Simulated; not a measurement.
An input and the part of its output that reports the observables at the nuclei.

The cell is a structure deposited in the COD, relaxed with PBE at fixed cell and then changed (z stretched by 1 %, ions relaxed).

```yaml
crystal:
  lattice:
    - [0.0, 4.297, 4.47632]
    - [2.515, 0.0, 4.47632]
    - [2.515, 4.297, 0.0]
  atoms:
    - { symbol: Ti, position: [0.0, 0.0, 0.0] }
    - { symbol: Ti, position: [0.25, 0.25, 0.25] }
    - { symbol: Ge, position: [0.6699855152, 0.6699855152, 0.3300144848] }
    - { symbol: Ge, position: [0.3300144848, 0.3300144848, 0.6699855152] }
    - { symbol: Ge, position: [0.5800144848, 0.5800144848, 0.9199855152] }
    - { symbol: Ge, position: [0.9199855152, 0.9199855152, 0.5800144848] }
kpoints:
  mp_grid: { grid: [12, 12, 12] }
scf:
  occupations: { method: fermi_dirac, width: 0.05 }
hamiltonian:
  xc: pbe
  pseudopotentials: { kind: paw }
output:
  forces: true
  stress: true
  populations: true
  efg:
    quadrupole_moments_barn: { Ti: 0.247, Ge: -0.196 }
    contact_densities: true
relax:
  f_tol: 0.02
  max_steps: 60
```

```sh
dft run input.yaml --threads 1 --pin off --max-ram 3072MiB --backend cpu --events-out ev --progress --plain --runs-dir out
```

The run relaxes the ions first, and the block belongs to the relaxed positions.

Of the output, the block on the nuclei alone is shown; the set-up, the SCF iterations, energies, forces and stress are cut.

```
--- PAW observables at the nuclei: V_zz in 10²¹ V/m², potentials from the cell's mean, atoms counted from 1 ---
  atom   1  Ti V_zz =    -3.565617   η = 0.7566   by run symmetry: allowed   C_q = -21.2954 MHz
            electrostatic potential = -2532.298372 V   contact ρ = 56780.491047 e/Å³
  atom   2  Ti V_zz =    -3.565617   η = 0.7566   by run symmetry: allowed   C_q = -21.2954 MHz
            electrostatic potential = -2532.298372 V   contact ρ = 56780.491047 e/Å³
  atom   3  Ge V_zz =   -12.355622   η = 0.2154   by run symmetry: allowed   C_q = +58.5565 MHz
            electrostatic potential = -4327.030312 V   contact ρ = 210260.644197 e/Å³
  atom   4  Ge V_zz =   -12.355622   η = 0.2154   by run symmetry: allowed   C_q = +58.5565 MHz
            electrostatic potential = -4327.030312 V   contact ρ = 210260.644197 e/Å³
  atom   5  Ge V_zz =   -12.355622   η = 0.2154   by run symmetry: allowed   C_q = +58.5565 MHz
            electrostatic potential = -4327.030312 V   contact ρ = 210260.644197 e/Å³
  atom   6  Ge V_zz =   -12.355622   η = 0.2154   by run symmetry: allowed   C_q = +58.5565 MHz
            electrostatic potential = -4327.030312 V   contact ρ = 210260.644197 e/Å³
```

The relaxation (2 steps) took 2.1 min of wall time (2.1 min of CPU time) and 1.4 GiB at its peak, on 1 thread of Intel Xeon Platinum 8488C (Sapphire Rapids) (x86_64; 16 cores open to the job, memory cap 3.0 GiB, no GPU), a shared host with a load of 0.4 a core.

With no gap above 0.1 eV, as in a metal, the gradients can converge slowly in k.
